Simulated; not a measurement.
# Si started on an O site in cubic perovskite BaZrO3, 40 atoms, charge −1

All numbers come from an electronic-structure code (PAW, plane waves, no spin–orbit coupling) at the single k point (¼, ¼, ¼) without its symmetry partners. The atoms were relaxed with PBEsol in a fixed cell; other functionals are single points on those atoms unless said otherwise. The valence top and gap of the host come from its small cell on a dense mesh, with the band extrema sought between the mesh points, lined up by the mean potential, PBEsol gap 3.17 eV, HSE06 gap 4.74 eV, r²SCAN gap 3.78 eV. The charge correction uses an assumed dielectric constant of 40.

Cell: a = 8.362 Å, b = 8.362 Å, c = 8.362 Å, α = 90.00°, β = 90.00°, γ = 90.00°.

Nearest atoms after relaxation, from the placed atom (for vacancies from the middle of the vacant sites): Zr at 2.41 Å, Zr at 2.41 Å, O at 2.92 Å, O at 2.95 Å, Ba at 2.99 Å, Ba at 3.02 Å, Ba at 3.04 Å, Ba at 3.05 Å.

Chemical potentials μ are those of reference phases of the elements at zero temperature by the same functional (the usual solids, diamond for C, grey Sn, and the molecules H2, N2, O2, F2, Cl2, Br2 and S8).

| functional | E(defect) − E(host) − Σ nμ + q·E_VBM (eV) | monopole (eV) | alignment (eV) | formation energy at E_F = VBM (eV) | moment (μB) | wall time, shared host |
| --- | --- | --- | --- | --- | --- | --- |
| PBEsol | 13.58 | 0.06 | 0.33 | 13.97 | 1.0 | 25 s on NVIDIA H100 (relaxation) |
| HSE06 | 15.43 | 0.06 | 0.34 | 15.83 | 1.0 | 31 s on NVIDIA H100 |
| r²SCAN | 14.99 | 0.06 | 0.34 | 15.39 | 1.0 | 110 s on 2 threads of EPYC 7R13 |

How does the monopole term follow by hand for this cubic cell?

q²·α·e²/(4πε₀)/(2εL) with the Madelung constant α = 2.837 and e²/4πε₀ = 14.40 eV·Å: 1 × 2.837 × 14.40 / (2 × 40 × 8.362) = 0.06 eV.

HSE06 one-electron levels near the gap (the ten most localised at most), from the host's valence top, not corrected for the charge's images:

| level (eV) | spin | filling | atoms sharing it | element of the atom with most weight |
| --- | --- | --- | --- | --- |
| 0.10 | up | 1.00 | 12.0 | O |
| 0.21 | down | 1.00 | 9.8 | O |
| 0.32 | up | 1.00 | 6.2 | O |
| 0.35 | down | 1.00 | 7.2 | O |
| 2.87 | up | 1.00 | 4.1 | Si |
| 3.06 | down | 1.00 | 4.1 | Si |
| 3.16 | up | 1.00 | 3.6 | Si |
| 3.32 | up | 1.00 | 3.7 | Si |
| 3.49 | down | 1.00 | 3.8 | Si |
| 4.95 | down | 0.00 | 4.9 | Si |

r²SCAN one-electron levels near the gap (the ten most localised at most), from the host's valence top, not corrected for the charge's images:

| level (eV) | spin | filling | atoms sharing it | element of the atom with most weight |
| --- | --- | --- | --- | --- |
| -0.04 | up | 1.00 | 12.8 | spread |
| 0.23 | down | 1.00 | 8.9 | O |
| 0.36 | up | 1.00 | 5.6 | O |
| 0.38 | down | 1.00 | 6.3 | O |
| 2.60 | up | 1.00 | 4.2 | Si |
| 2.72 | up | 1.00 | 3.9 | Si |
| 2.77 | down | 1.00 | 4.2 | Si |
| 2.93 | up | 1.00 | 3.8 | Si |
| 3.06 | down | 1.00 | 4.0 | Si |
| 4.02 | down | 0.00 | 5.1 | Si |

All elements are taken at their own reference at once; growth conditions shift these energies, within the limits that competing phases set.

The ideal cubic host may itself distort, and that gain is in these energies.

One k point and a cell of this size can leave errors of several tenths of an eV in such numbers.
